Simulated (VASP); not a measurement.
A run of VASP 6.6.1:

Contents of INCAR:

```
SYSTEM = MgSe
PREC     = Accurate       ! precision mode
ENCUT    = 520            ! plane-wave cutoff, eV
EDIFF    = 1E-7           ! SCF threshold, eV
ISMEAR   = 0              ! smearing method
SIGMA    = 0.02           ! smearing width, eV
LREAL    = .FALSE.        ! projectors in reciprocal space
LASPH    = .TRUE.         ! aspherical terms in the spheres
NELM     = 100            ! most SCF steps
ALGO     = Fast           ! electronic algorithm
ISIF     = 2              ! what is computed and relaxed
LWAVE    = .FALSE.        ! write WAVECAR
LCHARG   = .FALSE.        ! write CHGCAR
LDIPOL   = .TRUE.       
IDIPOL   = 3            
DIPOL    = 0.5 0.5 0.287
GGA      = PE             ! functional
NBANDS   = 16             ! bands
```

Contents of KPOINTS:

```
Automatic mesh
0
G
  6 6 1
  0 0 0
```

File POSCAR:

```
MgSe
1.0
    4.3650670000      0.0000000000      0.0000000000
   -2.1825340000      3.7802590000      0.0000000000
    0.0000000000      0.0000000000     31.4125000000
Mg Se
2 2
Direct
    0.3333330000      0.6666670000      0.2524080000
    0.6666670000      0.3333330000      0.3206130000
    0.6666670000      0.3333330000      0.2346900000
    0.3333330000      0.6666670000      0.3383300000
```

Potentials or basis: VASP PAW PBE potentials, release 64 (Mg, Se).

The run is started by

```sh
$ cat potpaw_PBE.64/Mg/POTCAR potpaw_PBE.64/Se/POTCAR > POTCAR
$ mpirun -np 1 vasp_std > vasp.out
```

Hardware: 1 thread of Intel(R) Xeon(R) 6975P-C (Granite Rapids) (shared host).

Problem. How long does it take, and how much memory?

Solution. Wall time 88 s on 1 thread of Intel(R) Xeon(R) 6975P-C (Granite Rapids) (shared host), peak memory 0.53 GiB. Counts: scf iterations 23, k points 7.
